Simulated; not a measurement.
# CsPbBr3: a short molecular-dynamics run

Aim: set CsPbBr3 (a randomly packed cell, 5 atoms, not relaxed) in motion for 30 steps of 1 fs under a Langevin thermostat at 2000 K, and see how temperature, energy and positions respond.

All numbers below are computed with an electronic-structure code (DFT PBE, plane waves, PAW, scalar-relativistic, no spin polarisation).

## Step 1: The system as given

The cell holds 5 atoms (Br3CsPb): a = 6.015 Å, b = 5.716 Å, c = 5.417 Å, α = 90.51°, β = 81.82°, γ = 98.45°.

Coordinates:

```
CELL_PARAMETERS angstrom
5.94042 -0.94553 0.00511
0.05320 5.68068 0.63252
0.67291 -0.64868 5.33576
ATOMIC_POSITIONS crystal
Pb 0.07589 0.80494 0.93071
Cs 0.62808 0.80837 0.49716
Br 0.38297 0.26208 0.00079
Br 0.85426 0.24657 0.00174
Br 0.09295 0.45623 0.38596
```

## Step 2: Dynamics

File input.yaml:

```yaml
crystal:
  lattice:
    - [5.940423, -0.945534, 0.00511]
    - [0.053198, 5.68068, 0.632524]
    - [0.672909, -0.648676, 5.335758]
  atoms:
    - { symbol: Pb, position: [0.075891, 0.804941, 0.93071] }
    - { symbol: Cs, position: [0.628077, 0.808372, 0.497162] }
    - { symbol: Br, position: [0.382966, 0.262081, 0.000792] }
    - { symbol: Br, position: [0.854263, 0.246568, 0.001744] }
    - { symbol: Br, position: [0.092952, 0.456228, 0.385963] }
kpoints:
  mp_grid: { grid: [3, 3, 3] }
magnetization:
  spin_polarized: false
scf:
  occupations: { method: fermi_dirac, width: 0.1 }
hamiltonian:
  pseudopotentials: { kind: paw }
  xc: pbe
basis:
  ecutwfc: 420
md:
  timestep: 1.0
  n_steps: 30
  ensemble: nvt_langevin
  temperature: 2000.0
  initial_velocities: maxwell_boltzmann
  seed: 26510
```

Command:

```
$ dft run input.yaml --threads 2 --pin off --max-ram 2560MiB --backend cpu --events-out ev --progress --plain --runs-dir out
```

Standard output:

```text
Warning: md: disabling space-group detection — thermal motion breaks the input geometry's symmetry, so no spatial operation reduces the k-mesh or symmetrises the density; time reversal is kept, so that k and −k are solved as one point where they differ and the mesh holds both, and exact exchange and, on two spinor components, a DFT+U term hold to it where the run has them: on two components no moment then forms, and a state that bears one, which a typed moment (crystal.atoms[].spin; refused beside efield: under a hybrid functional) reaches, can lie lower, under hf by electronvolts; crystal.symmetry.detect: false (a key that needs symmetry detection or time reversal refuses this as the deck is read) with time_reversal: false beside it drops time reversal too
Warning: RAYON_NUM_THREADS=2 ignored (pool sized by the plan → 2); use --threads N
Engine: dft, aarch64-unknown-linux-gnu
Pseudopotentials: kind: paw
Pseudopotential: Pb, paw, valence charge 14, recommended cutoff 420 eV (normal), Pb.paw
Pseudopotential: Cs, paw, valence charge 9, recommended cutoff 420 eV (normal), Cs.paw
Pseudopotential: Br, paw, valence charge 7, recommended cutoff 420 eV (normal), Br.paw
Functional definition: PBE
  parameter kappa = 0.804
  parameter beta = 0.06672455060314922
  exchange = pbe_x(kappa = kappa, mu = beta*pi^2/3)
  correlation = pbe_c(beta = beta)
Crystal: 5 atoms, lattice volume = 182.342 Å³
Basis set: ecut = 420 eV, 3555 PW (Γ), exchange–correlation on 90×80×80 points (8 copies of the dense FFT grid, shifted against one another)
Bands: 27, of which v1, the nominal top of the filled ones, is band 22 counted from 1 (21 counted from 0)
Symmetry: 1 space group operations
k-points: 14 of 27 (time reversal used)
Non-local potential: Pb, projectors of the file, l = 0: 2, l = 1: 2, l = 2: 2, l = 3: 2
Non-local potential: Cs, projectors of the file, l = 0: 3, l = 1: 2, l = 2: 2, l = 3: 2
Non-local potential: Br, projectors of the file, l = 0: 2, l = 1: 2, l = 2: 2
PAW form: soft (Blöchl's): semilocal exchange-correlation on the pseudo side does not see the compensation charge
PAW one-centre angular grid: Pb, 590 points (default); XC on 64 Gauss nodes
PAW one-centre angular grid: Cs, 194 points (default); XC on 64 Gauss nodes
PAW one-centre angular grid: Br, 110 points (default); XC on 64 Gauss nodes
Initial density: superposition of atomic densities (neutral atoms: chi_scale 0, normalization atom), corrected by the library's trained network
Initial wavefunctions: pseudopotential atomic-orbital guess
Functional: x = pbe(κ = 0.804, μ = 0.2195149727645171), c = pbe(β = 0.06672455060314922)
SCF iter   1: F=—  HF=-25929.189984 eV  |F-HF|=—  |Δ(HF+E_count)|=         —  Δρ=3.88e-3  dr2=7.84e-2  ethr=1.77e-3  ⟨swp⟩=7.7  Hψ=2015  notcnv=0
preconditioner: auto → LDOS  [metal: Δε(μ)=0.087 eV  Ē_g=11.810 eV  σ=0.100 eV  W_gap=0.21  n_scr=28 (ndim 8)  ℏωp=17.8 eV  f_vac=0.058  D(μ)=2.52/eV (n_scr^D=10)  β→1.0]
SCF iter   2: F=—  HF=-25929.178012 eV  |F-HF|=—  |Δ(HF+E_count)|=   1.20e-2  Δρ=1.25e-3  dr2=4.14e-3  ethr=1.78e-4  ⟨swp⟩=2.2  Hψ=700  notcnv=0
SCF iter   3: F=—  HF=-25929.178478 eV  |F-HF|=—  |Δ(HF+E_count)|=   4.66e-4  Δρ=8.71e-4  dr2=3.02e-3  ethr=9.41e-6  ⟨swp⟩=2.0  Hψ=682  notcnv=0
SCF iter   4: F=—  HF=-25929.177758 eV  |F-HF|=—  |Δ(HF+E_count)|=   7.20e-4  Δρ=1.90e-4  dr2=1.11e-4  ethr=6.86e-6  ⟨swp⟩=2.0  Hψ=662  notcnv=0
SCF iter   5: F=—  HF=-25929.177768 eV  |F-HF|=—  |Δ(HF+E_count)|=   9.80e-6  Δρ=8.13e-5  dr2=1.83e-5  ethr=2.52e-7  ⟨swp⟩=2.0  Hψ=686  notcnv=0
SCF iter   6: F=—  HF=-25929.177768 eV  |F-HF|=—  |Δ(HF+E_count)|=   3.73e-7  Δρ=3.40e-5  dr2=3.50e-6  ethr=4.17e-8  ⟨swp⟩=2.0  Hψ=680  notcnv=0
SCF iter   7: F=—  HF=-25929.177744 eV  |F-HF|=—  |Δ(HF+E_count)|=   2.41e-5  Δρ=1.71e-5  dr2=9.51e-7  ethr=7.95e-9  ⟨swp⟩=2.0  Hψ=647  notcnv=0
SCF iter   8: F=—  HF=-25929.177743 eV  |F-HF|=—  |Δ(HF+E_count)|=   1.75e-7  Δρ=8.86e-6  dr2=2.70e-7  ethr=2.16e-9  ⟨swp⟩=2.0  Hψ=647  notcnv=0
SCF iter   9: F=—  HF=-25929.177743 eV  |F-HF|=—  |Δ(HF+E_count)|=   5.88e-8  Δρ=3.06e-6  dr2=2.38e-8  ethr=6.13e-10  ⟨swp⟩=2.1  Hψ=670  notcnv=0
SCF iter  10: F=-25929.177743 eV  HF=-25929.177743 eV  |F-HF|=1.27e-10  |Δ(HF+E_count)|=   5.77e-9  Δρ=9.09e-7  dr2=2.68e-9  ethr=1.14e-11  ⟨swp⟩=5.2  Hψ=1566  notcnv=0
SCF 1 converged in 10 iterations: F = -25929.177743 eV  dr2 = 2.68e-9
md step     0: t =     0.00 fs  T =  1600.0 K  F+E_penalty+E_count = -25929.17774328 eV  E_kin = 1.034080 eV  (10 SCF iters)
Initial density: handed on by an earlier stage of this run
Initial wavefunctions: those handed on with the density
iter 1 solved again at ethr=5.73e-7 eV; its pass at ethr=3.10e-3 eV (dr2=2.52e-4 eV) is discarded
SCF iter   1: F=—  HF=-25929.196730 eV  |F-HF|=—  |Δ(HF+E_count)|=         —  Δρ=2.83e-4  dr2=2.68e-4  ethr=5.73e-7  ⟨swp⟩=3.7  Hψ=2545  notcnv=0
preconditioner: auto → LDOS  [metal: Δε(μ)=0.105 eV  Ē_g=11.822 eV  σ=0.100 eV  W_gap=0.25  n_scr=28 (ndim 8)  ℏωp=17.8 eV  f_vac=0.059  D(μ)=2.74/eV (n_scr^D=14)  β→1.0]
SCF iter   2: F=—  HF=-25929.196690 eV  |F-HF|=—  |Δ(HF+E_count)|=   3.99e-5  Δρ=1.19e-4  dr2=5.32e-5  ethr=5.73e-7  ⟨swp⟩=2.0  Hψ=563  notcnv=0
SCF iter   3: F=—  HF=-25929.196682 eV  |F-HF|=—  |Δ(HF+E_count)|=   8.07e-6  Δρ=5.34e-5  dr2=1.11e-5  ethr=1.21e-7  ⟨swp⟩=2.0  Hψ=689  notcnv=0
SCF iter   4: F=—  HF=-25929.196684 eV  |F-HF|=—  |Δ(HF+E_count)|=   1.75e-6  Δρ=1.66e-5  dr2=1.04e-6  ethr=2.52e-8  ⟨swp⟩=2.0  Hψ=671  notcnv=0
SCF iter   5: F=—  HF=-25929.196656 eV  |F-HF|=—  |Δ(HF+E_count)|=   2.82e-5  Δρ=6.73e-6  dr2=1.52e-7  ethr=2.35e-9  ⟨swp⟩=2.8  Hψ=679  notcnv=0
SCF iter   6: F=—  HF=-25929.196656 eV  |F-HF|=—  |Δ(HF+E_count)|=   1.61e-8  Δρ=3.09e-6  dr2=3.06e-8  ethr=3.45e-10  ⟨swp⟩=2.4  Hψ=676  notcnv=0
SCF iter   7: F=—  HF=-25929.196656 eV  |F-HF|=—  |Δ(HF+E_count)|=   6.57e-9  Δρ=1.28e-6  dr2=6.22e-9  ethr=6.96e-11  ⟨swp⟩=2.3  Hψ=585  notcnv=0
SCF iter   8: F=-25929.196656 eV  HF=-25929.196656 eV  |F-HF|=2.87e-10  |Δ(HF+E_count)|=   1.55e-9  Δρ=4.97e-7  dr2=6.66e-10  ethr=1.14e-11  ⟨swp⟩=4.9  Hψ=1480  notcnv=0
SCF 2 converged in 8 iterations: F = -25929.196656 eV  dr2 = 6.66e-10
md step     1: t =     1.00 fs  T =  1531.2 K  F+E_penalty+E_count = -25929.19665556 eV  E_kin = 0.989636 eV  (8 SCF iters)
iter 1 solved again at ethr=5.78e-7 eV; its pass at ethr=3.10e-3 eV (dr2=2.54e-4 eV) is discarded
SCF iter   1: F=—  HF=-25929.217257 eV  |F-HF|=—  |Δ(HF+E_count)|=         —  Δρ=2.88e-4  dr2=2.74e-4  ethr=5.78e-7  ⟨swp⟩=3.2  Hψ=2562  notcnv=0
preconditioner: auto → LDOS  [metal: Δε(μ)=0.104 eV  Ē_g=11.825 eV  σ=0.100 eV  W_gap=0.25  n_scr=28 (ndim 8)  ℏωp=17.8 eV  f_vac=0.060  D(μ)=2.74/eV (n_scr^D=14)  β→1.0]
SCF iter   2: F=—  HF=-25929.217216 eV  |F-HF|=—  |Δ(HF+E_count)|=   4.07e-5  Δρ=1.15e-4  dr2=4.98e-5  ethr=5.78e-7  ⟨swp⟩=2.0  Hψ=563  notcnv=0
SCF iter   3: F=—  HF=-25929.217210 eV  |F-HF|=—  |Δ(HF+E_count)|=   6.66e-6  Δρ=5.40e-5  dr2=1.13e-5  ethr=1.13e-7  ⟨swp⟩=2.0  Hψ=690  notcnv=0
SCF iter   4: F=—  HF=-25929.217204 eV  |F-HF|=—  |Δ(HF+E_count)|=   5.39e-6  Δρ=1.70e-5  dr2=1.10e-6  ethr=2.57e-8  ⟨swp⟩=2.0  Hψ=671  notcnv=0
SCF iter   5: F=—  HF=-25929.217179 eV  |F-HF|=—  |Δ(HF+E_count)|=   2.50e-5  Δρ=6.31e-6  dr2=1.36e-7  ethr=2.51e-9  ⟨swp⟩=2.6  Hψ=635  notcnv=0
SCF iter   6: F=—  HF=-25929.217179 eV  |F-HF|=—  |Δ(HF+E_count)|=   1.33e-8  Δρ=2.74e-6  dr2=2.45e-8  ethr=3.08e-10  ⟨swp⟩=2.6  Hψ=689  notcnv=0
SCF iter   7: F=—  HF=-25929.217179 eV  |F-HF|=—  |Δ(HF+E_count)|=   4.68e-9  Δρ=1.19e-6  dr2=5.32e-9  ethr=1.14e-11  ⟨swp⟩=5.0  Hψ=1557  notcnv=0
SCF iter   8: F=-25929.217179 eV  HF=-25929.217179 eV  |F-HF|=3.53e-10  |Δ(HF+E_count)|=   1.31e-9  Δρ=4.92e-7  dr2=6.50e-10  ethr=1.14e-11  ⟨swp⟩=4.0  Hψ=1263  notcnv=0
SCF 3 converged in 8 iterations: F = -25929.217179 eV  dr2 = 6.50e-10
md step     2: t =     2.00 fs  T =  1578.5 K  F+E_penalty+E_count = -25929.21717946 eV  E_kin = 1.020156 eV  (8 SCF iters)
[... from here on, the SCF cycles and remarks between the steps are left out ...]
md step     3: t =     3.00 fs  T =  1557.5 K  F+E_penalty+E_count = -25929.23849468 eV  E_kin = 1.006588 eV  (8 SCF iters)
md step     4: t =     4.00 fs  T =  1319.7 K  F+E_penalty+E_count = -25929.25698591 eV  E_kin = 0.852936 eV  (8 SCF iters)
md step     5: t =     5.00 fs  T =  1410.8 K  F+E_penalty+E_count = -25929.27520694 eV  E_kin = 0.911788 eV  (4 SCF iters)
md step     6: t =     6.00 fs  T =  1608.7 K  F+E_penalty+E_count = -25929.29810029 eV  E_kin = 1.039678 eV  (4 SCF iters)
md step     7: t =     7.00 fs  T =  1448.2 K  F+E_penalty+E_count = -25929.32487797 eV  E_kin = 0.935984 eV  (4 SCF iters)
md step     8: t =     8.00 fs  T =  1361.3 K  F+E_penalty+E_count = -25929.35215093 eV  E_kin = 0.879830 eV  (4 SCF iters)
md step     9: t =     9.00 fs  T =  1364.2 K  F+E_penalty+E_count = -25929.37889578 eV  E_kin = 0.881665 eV  (4 SCF iters)
md step    10: t =    10.00 fs  T =  1661.1 K  F+E_penalty+E_count = -25929.40546368 eV  E_kin = 1.073541 eV  (8 SCF iters)
md step    11: t =    11.00 fs  T =  1581.3 K  F+E_penalty+E_count = -25929.43061899 eV  E_kin = 1.022017 eV  (4 SCF iters)
md step    12: t =    12.00 fs  T =  1580.3 K  F+E_penalty+E_count = -25929.45279395 eV  E_kin = 1.021336 eV  (4 SCF iters)
md step    13: t =    13.00 fs  T =  1861.1 K  F+E_penalty+E_count = -25929.47399859 eV  E_kin = 1.202851 eV  (4 SCF iters)
md step    14: t =    14.00 fs  T =  2163.4 K  F+E_penalty+E_count = -25929.49606473 eV  E_kin = 1.398222 eV  (4 SCF iters)
md step    15: t =    15.00 fs  T =  2168.1 K  F+E_penalty+E_count = -25929.51910041 eV  E_kin = 1.401227 eV  (4 SCF iters)
md step    16: t =    16.00 fs  T =  1954.4 K  F+E_penalty+E_count = -25929.54452510 eV  E_kin = 1.263127 eV  (4 SCF iters)
md step    17: t =    17.00 fs  T =  2325.3 K  F+E_penalty+E_count = -25929.57304081 eV  E_kin = 1.502831 eV  (4 SCF iters)
md step    18: t =    18.00 fs  T =  2304.4 K  F+E_penalty+E_count = -25929.60291470 eV  E_kin = 1.489361 eV  (4 SCF iters)
md step    19: t =    19.00 fs  T =  2390.7 K  F+E_penalty+E_count = -25929.63323012 eV  E_kin = 1.545139 eV  (4 SCF iters)
md step    20: t =    20.00 fs  T =  2520.3 K  F+E_penalty+E_count = -25929.66391148 eV  E_kin = 1.628862 eV  (8 SCF iters)
md step    21: t =    21.00 fs  T =  2479.5 K  F+E_penalty+E_count = -25929.69432204 eV  E_kin = 1.602514 eV  (4 SCF iters)
md step    22: t =    22.00 fs  T =  2419.4 K  F+E_penalty+E_count = -25929.72444178 eV  E_kin = 1.563628 eV  (4 SCF iters)
md step    23: t =    23.00 fs  T =  2248.2 K  F+E_penalty+E_count = -25929.75239839 eV  E_kin = 1.453021 eV  (4 SCF iters)
md step    24: t =    24.00 fs  T =  2067.0 K  F+E_penalty+E_count = -25929.77815176 eV  E_kin = 1.335880 eV  (5 SCF iters)
md step    25: t =    25.00 fs  T =  2404.5 K  F+E_penalty+E_count = -25929.80304029 eV  E_kin = 1.554052 eV  (5 SCF iters)
md step    26: t =    26.00 fs  T =  2519.9 K  F+E_penalty+E_count = -25929.82710098 eV  E_kin = 1.628619 eV  (4 SCF iters)
md step    27: t =    27.00 fs  T =  2714.2 K  F+E_penalty+E_count = -25929.85229879 eV  E_kin = 1.754214 eV  (4 SCF iters)
md step    28: t =    28.00 fs  T =  2929.8 K  F+E_penalty+E_count = -25929.87716480 eV  E_kin = 1.893524 eV  (4 SCF iters)
md step    29: t =    29.00 fs  T =  3013.2 K  F+E_penalty+E_count = -25929.90000167 eV  E_kin = 1.947450 eV  (4 SCF iters)
iter 1 solved again at ethr=1.20e-6 eV; its pass at ethr=3.10e-3 eV (dr2=5.27e-4 eV) is discarded
SCF iter   1: F=—  HF=-25929.922498 eV  |F-HF|=—  |Δ(HF+E_count)|=         —  Δρ=4.31e-4  dr2=5.47e-4  ethr=1.20e-6  ⟨swp⟩=3.1  Hψ=2620  notcnv=0
preconditioner: auto → LDOS  [metal: Δε(μ)=0.042 eV  Ē_g=11.996 eV  σ=0.100 eV  W_gap=0.10  n_scr=28 (ndim 8)  ℏωp=17.8 eV  f_vac=0.076  D(μ)=2.47/eV (n_scr^D=10)  β→1.0]
SCF iter   2: F=—  HF=-25929.922422 eV  |F-HF|=—  |Δ(HF+E_count)|=   7.65e-5  Δρ=1.38e-4  dr2=6.84e-5  ethr=1.20e-6  ⟨swp⟩=2.1  Hψ=555  notcnv=0
SCF iter   3: F=—  HF=-25929.922410 eV  |F-HF|=—  |Δ(HF+E_count)|=   1.19e-5  Δρ=7.27e-5  dr2=1.76e-5  ethr=1.55e-7  ⟨swp⟩=2.0  Hψ=689  notcnv=0
SCF iter   4: F=—  HF=-25929.922402 eV  |F-HF|=—  |Δ(HF+E_count)|=   7.79e-6  Δρ=3.10e-5  dr2=2.88e-6  ethr=3.99e-8  ⟨swp⟩=2.4  Hψ=621  notcnv=0
SCF iter   5: F=—  HF=-25929.922379 eV  |F-HF|=—  |Δ(HF+E_count)|=   2.36e-5  Δρ=1.25e-5  dr2=5.24e-7  ethr=6.54e-9  ⟨swp⟩=2.8  Hψ=702  notcnv=0
SCF iter   6: F=—  HF=-25929.922379 eV  |F-HF|=—  |Δ(HF+E_count)|=   9.53e-8  Δρ=5.07e-6  dr2=8.62e-8  ethr=1.19e-9  ⟨swp⟩=2.2  Hψ=686  notcnv=0
SCF iter   7: F=—  HF=-25929.922379 eV  |F-HF|=—  |Δ(HF+E_count)|=   1.85e-8  Δρ=2.22e-6  dr2=1.74e-8  ethr=1.96e-10  ⟨swp⟩=2.5  Hψ=645  notcnv=0
SCF iter   8: F=-25929.922379 eV  HF=-25929.922379 eV  |F-HF|=1.48e-9  |Δ(HF+E_count)|=   3.79e-9  Δρ=9.86e-7  dr2=2.80e-9  ethr=1.14e-11  ⟨swp⟩=5.4  Hψ=1592  notcnv=0
SCF 31 converged in 8 iterations: F = -25929.922379 eV  dr2 = 2.80e-9
md step    30: t =    30.00 fs  T =  3347.2 K  F+E_penalty+E_count = -25929.92237863 eV  E_kin = 2.163310 eV  (8 SCF iters)
SCF converged after 8 iterations
Free energy (F): -25929.922379 eV
Harris-Foulkes:  -25929.922379 eV  (|F-HF|=1.48e-9)
Internal energy: -25929.848251 eV  (E = F + TS)
E sigma→0 (E₀):  -25929.885315 eV
Entropy (-TS):   -0.074127 eV (-14.825 meV/atom)
Fermi energy:    5.718282 eV
--- Per-component energies (eV) ---
  E_band       = -197.195421
  E_kinetic    = 834.631722
  E_local      = -2451.350094  (includes V_loc(G=0)·N_el)
  E_nonlocal   = 592.154522
  E_hartree    = 893.118202
  E_xc         = -1190.078491
  E_vxc        = -571.468154  (∫ρ·V_xc dr)
  E_paw        = -22210.817193  (= ΣΔE_a)
  E_vpaw       = -387.399687  (= ΣTr[D̂ρ^β])
  E_aug_tail   = 0.000047  (compensation charges beyond the density's cutoff)
  E_ewald      = -2397.506967
  E_smearing   = -0.074127  (= −TS)
  E_closure    = -0.000000  (closes the sum)
  Σ components = -25929.922379   (vs F -25929.922379, Δ=0.00e0)
--- Forces (eV/Å), atoms counted from 1 ---
  atom   1  Pb     0.48041203    -0.40176053     0.16105650
  atom   2  Cs    -0.88335057     0.45907245     0.08183637
  atom   3  Br     0.61039619    -0.37829573    -0.73300288
  atom   4  Br    -0.97231967    -0.90920914    -0.93680096
  atom   5  Br     0.76485969     1.23017071     1.42690344
  max |Σ_I F_I| component: 2.22e-5 eV/Å
--- MD trajectory: 30 steps, t = 0.0 → 30.0 fs ---
  final state: T = 3347.2 K   F+E_penalty+E_count = -25929.92237863 eV   E_kin = 2.163310 eV
```

Wall time 2.2 min (2 threads of Arm Neoverse N1, shared host); peak memory 0.48 GiB.

## Step 3: What the atoms did

One step in 2; energies are changes from step 0; msd is the mean square displacement from the start, the centre of mass held:

```csv
time (fs),T (K),potential energy change (meV/atom),msd Br (Å²),msd Cs (Å²),msd Pb (Å²)
0.0,1600,0.0,0.000,0.000,0.000
2.0,1578,-7.9,0.000,0.000,0.000
4.0,1320,-15.8,0.001,0.000,0.000
6.0,1609,-24.1,0.002,0.001,0.000
8.0,1361,-34.9,0.003,0.002,0.001
10.0,1661,-45.5,0.005,0.003,0.001
12.0,1580,-55.0,0.007,0.004,0.002
14.0,2163,-63.7,0.010,0.005,0.002
16.0,1954,-73.4,0.014,0.006,0.002
18.0,2304,-85.0,0.019,0.008,0.003
20.0,2520,-97.2,0.024,0.010,0.003
22.0,2419,-109.3,0.031,0.012,0.003
24.0,2067,-120.1,0.038,0.014,0.003
26.0,2520,-129.9,0.045,0.016,0.004
28.0,2930,-139.9,0.054,0.017,0.004
30.0,3347,-148.9,0.065,0.018,0.004
```

time (fs), T (K) and a bar:
```
      0.0       1600 ####
      1.0       1531 ###
      3.0       1557 ####
      4.0       1320 
      5.0       1411 #
      7.0       1448 ##
      8.0       1361 #
      9.0       1364 #
     10.0       1661 #####
     12.0       1580 ####
     13.0       1861 ########
     14.0       2163 ############
     16.0       1954 #########
     17.0       2325 ###############
     18.0       2304 ###############
     20.0       2520 ##################
     21.0       2480 #################
     22.0       2419 ################
     23.0       2248 ##############
     25.0       2405 ################
     26.0       2520 ##################
     27.0       2714 #####################
     29.0       3013 #########################
     30.0       3347 ##############################
```

## Step 4: Snapshots as a file

Positions (Å) and forces (eV/Å):

```xyz
5
Lattice="5.940 -0.946 0.005 0.053 5.681 0.633 0.673 -0.649 5.336" Properties=species:S:1:pos:R:3:forces:R:3 pbc="T T T" time_fs=4.0 T=1320 dE=-0.0792
Pb    1.124    3.895    5.463    0.367   -0.381    0.106
Cs    4.122    3.670    3.183   -0.229    0.071   -0.076
Br    2.266    1.119    0.181    0.029   -0.791   -1.467
Br    5.092    0.572    0.166   -0.471   -1.114   -1.288
Br    0.808    2.277    2.355    0.305    2.215    2.725
5
Lattice="5.940 -0.946 0.005 0.053 5.681 0.633 0.673 -0.649 5.336" Properties=species:S:1:pos:R:3:forces:R:3 pbc="T T T" time_fs=8.0 T=1361 dE=-0.1744
Pb    1.131    3.892    5.449    0.353   -0.389    0.133
Cs    4.138    3.664    3.194   -0.267    0.093   -0.088
Br    2.248    1.111    0.183    0.145   -0.760   -1.391
Br    5.098    0.551    0.162   -0.577   -1.111   -1.268
Br    0.783    2.303    2.364    0.346    2.166    2.614
5
Lattice="5.940 -0.946 0.005 0.053 5.681 0.633 0.673 -0.649 5.336" Properties=species:S:1:pos:R:3:forces:R:3 pbc="T T T" time_fs=11.0 T=1581 dE=-0.2529
Pb    1.137    3.893    5.441    0.349   -0.394    0.151
Cs    4.153    3.657    3.199   -0.310    0.114   -0.090
Br    2.240    1.101    0.185    0.187   -0.716   -1.310
Br    5.103    0.535    0.158   -0.612   -1.105   -1.237
Br    0.764    2.323    2.374    0.385    2.101    2.486
5
Lattice="5.940 -0.946 0.005 0.053 5.681 0.633 0.673 -0.649 5.336" Properties=species:S:1:pos:R:3:forces:R:3 pbc="T T T" time_fs=15.0 T=2168 dE=-0.3414
Pb    1.146    3.897    5.431    0.361   -0.398    0.165
Cs    4.179    3.650    3.202   -0.388    0.151   -0.079
Br    2.232    1.087    0.188    0.302   -0.669   -1.205
Br    5.119    0.509    0.153   -0.723   -1.094   -1.214
Br    0.738    2.351    2.383    0.448    2.011    2.334
5
Lattice="5.940 -0.946 0.005 0.053 5.681 0.633 0.673 -0.649 5.336" Properties=species:S:1:pos:R:3:forces:R:3 pbc="T T T" time_fs=19.0 T=2391 dE=-0.4555
Pb    1.155    3.902    5.423    0.395   -0.405    0.176
Cs    4.207    3.646    3.204   -0.490    0.207   -0.057
Br    2.226    1.079    0.194    0.408   -0.605   -1.087
Br    5.134    0.479    0.145   -0.811   -1.061   -1.149
Br    0.714    2.392    2.398    0.498    1.864    2.117
5
Lattice="5.940 -0.946 0.005 0.053 5.681 0.633 0.673 -0.649 5.336" Properties=species:S:1:pos:R:3:forces:R:3 pbc="T T T" time_fs=22.0 T=2419 dE=-0.5467
Pb    1.160    3.904    5.422    0.429   -0.404    0.174
Cs    4.228    3.640    3.204   -0.591    0.265   -0.026
Br    2.223    1.068    0.200    0.453   -0.551   -0.988
Br    5.141    0.457    0.140   -0.843   -1.022   -1.086
Br    0.698    2.430    2.409    0.552    1.713    1.926
5
Lattice="5.940 -0.946 0.005 0.053 5.681 0.633 0.673 -0.649 5.336" Properties=species:S:1:pos:R:3:forces:R:3 pbc="T T T" time_fs=26.0 T=2520 dE=-0.6494
Pb    1.168    3.909    5.425    0.458   -0.400    0.167
Cs    4.249    3.632    3.205   -0.730    0.354    0.025
Br    2.220    1.053    0.207    0.507   -0.469   -0.861
Br    5.151    0.432    0.143   -0.888   -0.974   -1.016
Br    0.677    2.483    2.426    0.653    1.489    1.685
5
Lattice="5.940 -0.946 0.005 0.053 5.681 0.633 0.673 -0.649 5.336" Properties=species:S:1:pos:R:3:forces:R:3 pbc="T T T" time_fs=30.0 T=3347 dE=-0.7446
Pb    1.181    3.918    5.431    0.480   -0.402    0.161
Cs    4.265    3.627    3.212   -0.883    0.459    0.082
Br    2.217    1.037    0.218    0.610   -0.378   -0.733
Br    5.164    0.400    0.149   -0.972   -0.909   -0.937
Br    0.657    2.543    2.446    0.765    1.230    1.427
```

## Step 5: Results

| quantity | value |
| --- | --- |
| length | 30 steps of 1 fs |
| temperature, first and last step | 1600 and 3347 K |
| temperature, second half | mean 2488 K, from 1954 to 3347 K |
| potential energy, second half | -110 meV/atom from the start |
| mean square displacement, second half | Br 0.034, Cs 0.012, Pb 0.003 Å² |

In words: Against a set 2000 K the second half averages 2488 K, going from 2168 to 3347 K over that half; the potential energy of that half lies 110 meV/atom under the start, so the atoms have moved to lower-lying arrangements, and the energy set free heats the cell. Over the second half Br atoms stand 0.2 Å (root mean square) from where they began, and the farthest move is 0.4 Å. 30 fs on 5 atoms is far too short and small for converged averages.
